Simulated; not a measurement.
# B4Sb3As (ordering on zincblende): the band gap by level of theory

All numbers come from an electronic-structure code. Simulation only: non-magnetic, and no claim that this is the phase found in nature.

Structure: B4Sb3As as one 8-atom ordering (P-43m) on the zincblende lattice, at its r2SCAN minimum. As is surrounded by 4 B at 2.13 Å; B is surrounded by 1 As at 2.13 Å and 3 Sb at 2.26 Å; Sb is surrounded by 4 B at 2.26 Å.

Space group P-43m (No. 215). a = 5.136 Å, b = 5.136 Å, c = 5.136 Å, α = 90.00°, β = 90.00°, γ = 90.00°

| atom | site | symmetry | x | y | z |
| --- | --- | --- | --- | --- | --- |
| As | 1a | -43m | 0.0000 | 0.0000 | 0.0000 |
| B | 4e | .3m | 0.7604 | 0.7604 | 0.7604 |
| Sb | 3c | -42.m | 0.5000 | 0.5000 | 0.0000 |

Relaxed lattice by functional, symmetry kept:
```csv
functional,k mesh,a (Å),volume (Å³/atom)
PBE,6×6×6,5.159,17.17
r2SCAN,4×4×4,5.136,16.94
```

Band edges at fixed r2SCAN geometry:
```
  level  k mesh  gap (eV)      kind           edges  least direct gap (eV)        rough cost
    PBE   6×6×6      0.81  indirect  Γ → Γ–X (0.33)                   0.85    9 core-seconds
PBE+SOC   6×6×6      0.72  indirect  Γ → Γ–X (0.32)                   0.76   30 core-seconds
 r2SCAN   6×6×6      0.93  indirect  Γ → Γ–X (0.32)                   0.97   10 core-seconds
  HSE06   4×4×4      1.33  indirect  Γ → Γ–X (0.32)                   1.36  2.4 core-minutes
   PBE0   4×4×4      1.98  indirect  Γ → Γ–X (0.32)                   2.02  2.4 core-minutes
```
PBE, PBE+SOC: smearing of 0.02 eV; the others have fixed occupations.
Wave cutoffs: 420 eV, 500 eV (r2SCAN).
Points off the special ones are mesh points or PBE's searched band edges, reused at the other levels.
Costs come from shared machines and give only the order; PBE's includes the band path. The runs had 4 threads of AMD EPYC 9R45 96-Core Processor (Zen 5), on a shared host.

The HSE06 gap is indirect, 1.33 eV (Γ to Γ–X (0.32 of the way from Γ)), below the direct gap of 1.36 eV at Γ. Spin-orbit coupling changes the PBE gap by -0.089 eV, to 0.72 eV; at Γ the threefold valence level splits into a fourfold and a twofold level 0.33 eV apart, the fourfold one on top.

r2SCAN covers 23 % of the step from PBE to HSE06, while HSE06 needs about 14 times r2SCAN's rough cost (on a coarser mesh). Spin-orbit coupling moves the least or the direct gap by up to 0.10 eV, so it is at the margin where a tenth of an eV counts. Direct and least gap lie within 0.04 eV at some levels, so the kind of gap isn't settled.

r2SCAN (ground state on 4×4×4): The clamped-ion dielectric constant comes out as 10.67 in all directions. Born charges, averaged over directions: As +0.66, B -1.01, Sb +1.13 e.

Only the levels marked +SOC include spin-orbit coupling.
